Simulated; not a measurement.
## Computed properties of As (buckled honeycomb monolayer)

All numbers come from a plane-wave code. Note: simulated data, non-magnetic, for a generated structure that need not be the stable one.

As (buckled honeycomb monolayer), relaxed with r2SCAN. The sheet's in-plane cell has a = 3.575 Å, b = 3.575 Å (γ = 120.0°), and its outermost atoms lie 1.37 Å apart along the normal. As is surrounded by 3 As at 2.48 Å.

```
As
1.0
     3.57490    0.00000    0.00000
    -1.78745    3.09596    0.00000
     0.00000    0.00000   26.41564
As
2
Direct
  0.33333 0.66667 0.32062
  0.66667 0.33333 0.37245
```
Two periodic directions, a and b.

Relaxed lattice by functional, symmetry kept:
```tsv
functional	k mesh	a (Å)	thickness (Å)
PBE	12×12×1	3.604	1.39
r2SCAN	12×12×1	3.575	1.37
PBEsol	12×12×1	3.544	1.39
LDA	12×12×1	3.513	1.38
HSE06	6×6×1	3.573	1.36
```

On this one geometry the levels give:

| level | k mesh | gap (eV) | kind | edges | least direct gap (eV) |
| --- | --- | --- | --- | --- | --- |
| LDA | 12×12×1 | 1.57 | indirect | Γ → Γ–M (0.62) | 1.93 |
| PBE | 12×12×1 | 1.67 | indirect | Γ → Γ–M (0.60) | 2.08 |
| PBE+SOC | 12×12×1 | 1.54 | indirect | Γ → Γ–M (0.62) | 1.94 |
| r2SCAN | 12×12×1 | 1.97 | indirect | Γ → Γ–M (0.62) | 2.46 |
| r2SCANh | 6×6×1 | 2.42 | indirect | Γ → Γ–M (0.62) | 3.02 |
| HSE06 | 6×6×1 | 2.29 | indirect | Γ → Γ–M (0.62) | 2.88 |
| HSE06+SOC | 6×6×1 | 2.15 | indirect | Γ → Γ–M (0.62) | 2.73 |
| PBE0 | 6×6×1 | 2.94 | indirect | Γ → Γ–M (0.62) | 3.52 |
| Hartree-Fock | 6×6×1 | 7.29 | indirect | Γ → Γ–M (0.67) | 7.97 |

PBE: smearing of 0.02 eV; the others have fixed occupations.
Wave cutoffs: 420 eV, 500 eV (r2SCAN, r2SCANh).
Points off the special ones are mesh points or PBE's searched band edges, reused at the other levels.

HSE06 gives an indirect gap of 2.29 eV, from Γ to Γ–M (0.62 of the way from Γ); the least direct gap is 2.88 eV at Γ. Spin-orbit coupling changes the PBE gap by -0.13 eV, to 1.54 eV. Spin-orbit coupling changes the HSE06 gap by -0.14 eV, to 2.15 eV.

r2SCAN covers 49 % of the step from PBE to HSE06. Spin-orbit coupling moves the least or the direct gap by up to 0.15 eV, so it has to be included where a tenth of an eV counts. All these functionals give a gap of the same kind, indirect.

Only the levels marked +SOC include spin-orbit coupling.

The meshes of the hybrids are coarse, so their gaps aren't converged to the digits shown.

Run times: 14 timed runs behind this (inputs of 2 atoms) needed 2.6 s to 1.8 min of wall time each (median 37 s), on 2 threads of AMD EPYC 7R13 (Zen 3), plus one NVIDIA H100 GPU for 11 of the runs. Among them: LDA single point, 2.6 s on 2 threads; LDA relaxation, 6.5 s on one NVIDIA H100 GPU, with 2 threads; PBEsol relaxation, 12 s on one NVIDIA H100 GPU, with 2 threads; PBE relaxation, 39 s on one NVIDIA H100 GPU, with 2 threads; PBE0 single point, 48 s on one NVIDIA H100 GPU, with 2 threads; HSE06 relaxation, 1.7 min on one NVIDIA H100 GPU, with 2 threads. Each time covers all that its run computed. The hosts were shared, and the program was a development build.
